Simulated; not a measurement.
Input

```yaml
crystal:
  lattice:
    - [4.8884043965, 0.0, 0.0]
    - [-2.4442021982, 4.2334823913, 0.0]
    - [0.0, 0.0, 2.7221975311]
  atoms:
    - { symbol: W, position: [0.0, 0.0, 0.0] }
    - { symbol: W, position: [0.3333333333, 0.6666666667, 0.5] }
    - { symbol: W, position: [0.6666666667, 0.3333333333, 0.5] }
hamiltonian:
  xc: rpbe
  pseudopotentials:
    kind: paw
    paw:
      W: "pseudopotentials/W.paw"
basis:
  ecutwfc: 420
  fft_grid_basis: typed
kpoints:
  mp_grid: { grid: [9, 9, 13], shift: [0, 0, 0] }
magnetization:
  spin_polarized: false
scf:
  occupations: { method: fermi_dirac, width: 0.1 }
  lower_state_search: "off"
output:
  stress: true
```

Output

```
Engine: dft, x86_64-unknown-linux-gnu
Pseudopotentials: kind: paw
Pseudopotential: W, paw, valence charge 14, recommended cutoff 420 eV (normal) 
Functional definition: RPBE
  parameter kappa = 0.804
  parameter beta = 0.06672455060314922
  exchange = rpbe_x(kappa = kappa, mu = beta*pi^2/3)
  correlation = pbe_c(beta = beta)
Crystal: 3 atoms, lattice volume = 56.336 Å³
Basis set: ecut = 420 eV, 1107 PW (Γ)
Bands: 26, of which v1, the nominal top of the filled ones, is band 21 counted from 1 (20 counted from 0)
Symmetry: 24 space group operations
Space group: P6/mmm (ITA 191), of the structure as read, at distance tolerance 3.8e-5 Å
k-points: 84 of 1053
Non-local potential: W, projectors of the file, l = 0: 3, l = 1: 2, l = 2: 2, l = 3: 1
PAW form: soft (Blöchl's): semilocal exchange-correlation on the pseudo side does not see the compensation charge
PAW frozen core: W, regenerated for the run's functional, and the local potential with it (the file was generated under x = pbe(κ = 0.804, μ = 0.2195149727645171), c = pbe(β = 0.06672455060314922))
PAW one-centre angular grid: W, 590 points (default); XC on 64 Gauss nodes
Initial density: superposition of atomic densities (neutral atoms: chi_scale 0, normalization atom), corrected by the library's trained network
Initial wavefunctions: pseudopotential atomic-orbital guess
Functional: x = rpbe, c = pbe(β = 0.06672455060314922)
SCF iter   1: F=—  HF=-31190.611697 eV  |F-HF|=—  |Δ(HF+E_count)|=         —  Δρ=6.36e-3  dr2=1.47e-2  ethr=1.77e-3  ⟨swp⟩=4.9  Hψ=8735  notcnv=0
SCF iter   2: F=—  HF=-31190.610703 eV  |F-HF|=—  |Δ(HF+E_count)|=   9.94e-4  Δρ=3.62e-3  dr2=5.02e-3  ethr=3.50e-5  ⟨swp⟩=1.3  Hψ=2970  notcnv=0
SCF iter   3: F=—  HF=-31190.610397 eV  |F-HF|=—  |Δ(HF+E_count)|=   3.06e-4  Δρ=4.00e-4  dr2=6.84e-5  ethr=1.19e-5  ⟨swp⟩=2.5  Hψ=3498  notcnv=0
SCF iter   4: F=—  HF=-31190.610396 eV  |F-HF|=—  |Δ(HF+E_count)|=   6.01e-7  Δρ=6.30e-5  dr2=1.14e-6  ethr=1.63e-7  ⟨swp⟩=1.8  Hψ=2818  notcnv=0
iter 5 did not close the SCF: its close was put off for the readings that it lacked (scf_convergence_deferred on its scf_iter line)
SCF iter   5: F=-31190.610397 eV  HF=-31190.610397 eV  |F-HF|=2.45e-8  |Δ(HF+E_count)|=   4.07e-7  Δρ=1.37e-5  dr2=5.12e-8  ethr=2.71e-9  ⟨swp⟩=2.1  Hψ=3084  notcnv=0
SCF iter   6: F=-31190.610397 eV  HF=-31190.610397 eV  |F-HF|=1.31e-10  |Δ(HF+E_count)|=   2.84e-8  Δρ=1.64e-6  dr2=1.29e-9  ethr=1.22e-10  ⟨swp⟩=2.1  Hψ=7670  notcnv=0
SCF 1 converged in 6 iterations: F = -31190.610397 eV  dr2 = 1.29e-9
SCF converged after 6 iterations
Free energy (F): -31190.610397 eV
Harris-Foulkes:  -31190.610397 eV  (|F-HF|=1.31e-10)
Internal energy: -31190.480094 eV  (E = F + TS)
E sigma→0 (E₀):  -31190.545245 eV
Entropy (-TS):   -0.130303 eV (-43.434 meV/atom)
Fermi energy:    18.484905 eV
--- Per-component energies (eV) ---
  E_band       = -402.816848
  E_kinetic    = 1331.929299
  E_local      = -2171.152701  (includes V_loc(G=0)·N_el)
  E_nonlocal   = -0.303950
  E_hartree    = 757.020203
  E_xc         = -794.405183
  E_vxc        = -706.062868  (∫ρ·V_xc dr)
  E_paw        = -25723.734085  (= ΣΔE_a)
  E_vpaw       = -371.266971  (= ΣTr[D̂ρ^β])
  E_aug_tail   = -0.000176  (compensation charges beyond the density's cutoff)
  E_ewald      = -4589.780778
  E_core_change = -0.052723  (= ΣΔE_core)
  E_smearing   = -0.130303  (= −TS)
  E_closure    = 0.000000  (closes the sum)
  Σ components = -31190.610397   (vs F -31190.610397, Δ=0.00e0)
--- Stress (GPa, compression-positive) ---
      -22.414895       0.000000       0.000000
       -0.000000     -22.414895       0.000000
        0.000000       0.000000     -26.163145
  P = ⅓ Tr σ = -23.6643 GPa (-236.643 kbar)
```

The RPBE equation of state behind this (3 atoms in its input) needed 3.3 s of wall time on 2 threads of Intel Xeon Platinum 8488C (Sapphire Rapids). The host was shared with other jobs. The program was a development build.
